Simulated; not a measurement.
The calculation used an electronic-structure code, DFT PBE, scalar-relativistic, plane waves, PAW. All cells share a 420 eV cutoff and Γ-centred k meshes spaced at most about 0.3 Å⁻¹ (about 0.25 or finer for metals, 2π included). Spin is collinear in cells that carry moments; the others ran without spin or lost their moments.

These are static total energies at zero pressure.

Two forms of Al2Ru3 were relaxed alike.

A. (no moments)

```xyz
5
Lattice="4.1055 0.0000 0.0000 -2.0528 3.5555 0.0000 0.0000 0.0000 5.1316" Properties=species:S:1:pos:R:3 pbc="T T T"
Al    2.0528    1.1852    4.3605
Al    0.0000    2.3703    0.7710
Ru    2.0528    1.1852    1.8758
Ru    0.0000    2.3703    3.2558
Ru    0.0000    0.0000    0.0000
```

B. (parallel moments up to 0.7 μB)

```xyz
5
Lattice="2.7661 0.0000 0.0000 0.0000 2.7661 0.0000 0.0000 0.0000 9.6501" Properties=species:S:1:pos:R:3 pbc="T T T"
Al    1.3831    0.0000    2.1579
Al    0.0000    1.3831    7.4923
Ru    1.3831    0.0000    5.6821
Ru    0.0000    1.3831    3.9680
Ru    0.0000    0.0000    0.0000
```

Question: Which would you expect to be lower, and how large is the difference?

Answer: B is lower, by 166 meV/atom. A has space group P-3m1 (No. 164), 15.0 Å³/atom and no gap on its mesh; B has space group P-4m2 (No. 115), 14.8 Å³/atom and no gap. Counting all near atoms (those within 1.25 times the shortest distance at each site; a plus sign parts nearer from farther groups; a slash parts the counts of unlike sites), A has Al 11, Ru 8+3/6+6 and B has Al 10, Ru 8/12. Their magnetic states differ too, which can make part of the margin. In A, around Al lie 8 Ru at 2.48–2.65 Å and 3 Al at 2.83 Å; Ru on a site of symmetry 3m has 5 Al at 2.48–2.65 Å, 3 Ru at 2.74 Å and 3 Ru at 3.02 Å; Ru on a site of symmetry -3m has 6 Al at 2.49 Å and 6 Ru at 3.02 Å. In B, Al is surrounded by 6 Ru at 2.56–2.67 Å and 4 Al at 2.77 Å; Ru on a site of symmetry 2mm has 4 Ru at 2.60 Å, 4 Al at 2.67 Å and 4 Ru at 2.77 Å; Ru on a site of symmetry -4m2 is surrounded by 4 Al at 2.56 Å and 4 Ru at 2.77 Å. Both come from invented guesses.

The magnetic state reached may not be the lowest. Cells relaxed within their symmetry can be saddle points. Some structure types and database cells were kept out of the candidates from the start, so a known form may be missing.
